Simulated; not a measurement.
**ZrS2 (fluorite): gap against strain (epitaxial in the xy plane)**

ZrS2 in the fluorite structure, relaxed with r2SCAN, then strained (epitaxial in the xy plane; changes of length per length, axes as in the cell below) with the atoms relaxed again within the symmetry that is left. Space group Fm-3m (No. 225), cubic; conventional cell a = 6.257 Å, 20.41 Å³ an atom. Zr is surrounded by 8 S at 2.71 Å; S is surrounded by 4 Zr at 2.71 Å. No spin polarisation and no zero-point or thermal motion; the cell was built from a prototype and may be hypothetical.

```
Zr S
1.0
     0.00000    3.12836    3.12836
     3.12836    0.00000    3.12836
     3.12836    3.12836    0.00000
Zr S
1 2
Cartesian
  0.0000 0.0000 0.0000
  1.5642 1.5642 1.5642
  4.6925 4.6925 4.6925
```

Gaps are the least over each mesh (HSE06 6×6×6 when unstrained) and the special points, which keep their unstrained names.

```csv
strain (%),free normal strain (%),"gap, HSE06 (eV)","edges, HSE06"
-3.0,+1.39,0.053,X → Γ
-1.0,+0.42,0.428,X → Γ
-0.5,+0.20,0.509,X → Γ
0.0,0.00,0.586,X → Γ
+0.5,-0.20,0.528,X → Γ
```

Between zero and the nearest strains the slope of the HSE06 gap against strain is +0.153 eV per percent for negative and -0.116 for positive strain; it falls either way, as happens when edge states split or other valleys take over.

The meshes of the hybrids are coarse, so their gaps aren't converged to the digits shown.

Run times: 5 timed runs behind this (HSE06 single point; inputs of 3 atoms) took 67 s to 4.5 min of wall time each (median 3.4 min), on 2 threads of Arm Neoverse N1 or Intel Xeon Platinum 8559C (Emerald Rapids), where recorded. Launch command: `dft run input.yaml --threads 2 --pin off --max-ram 2211MiB --backend cpu --events-out ev --progress --plain --runs-dir out`. Some hosts were shared, and the program was a development build.
